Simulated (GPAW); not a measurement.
The system is HoTe.

```xyz
2
Lattice="0.0000 3.0360 3.0360 3.0360 0.0000 3.0360 3.0360 3.0360 0.0000" Properties=species:S:1:pos:R:3 pbc="T T T"
Ho    3.0360    3.0360    3.0360
Te    0.0000    0.0000    0.0000
```

The cell comes from a database or a generator and needn't be the stable form of this composition.

Base run:

| Property | Result |
| --- | --- |
| Program | GPAW 26.7.0 |
| Functional | PBE |
| Potentials or basis | GPAW PAW data sets (gpaw-data 1.2.1) |
| Cutoff | 600 eV |
| Basis | pw |
| k mesh | 5 × 5 × 5 |
| Occupations | gaussian, width 0.05 eV |
| Spin | no spin polarisation |
| Hubbard terms | Ho f U = 4 eV |

Its results: band gap on the k mesh none (metal or under the smearing width); pressure 7.4 GPa.

The run is repeated on the same cell with these changes: spin from no spin polarisation to collinear spin, ferromagnetic start; start of the occupation matrix from atoms to spherical. What comes out?

Band gap on the k mesh none (metal or under the smearing width); pressure 7.9 GPa; net moment 3.30 μB per cell; site moments Ho +3.27; Te -0.01 μB.

Caveats: the cutoff is short for stress and forces, so pressures can be off by a GPa or more; one-centre terms of the f shell are cut off; U without spin polarisation on a metal has little footing (some runs); the occupation matrix was held by a function in the script for the first cycles and then freed (some runs); the end state hangs on it (some runs); the magnetic or orbital state may not be the lowest (some runs); spin-orbit coupling is left out, which moves the levels of the heavy elements (some runs).

Of two timed runs behind this (inputs of 2 atoms), the shorter took 16 s of wall time and the longer 25 min, on one thread of AMD EPYC 7R43 (Zen 3) or Intel Xeon Platinum 8375C (Ice Lake). The hosts were shared, so the times are rough.
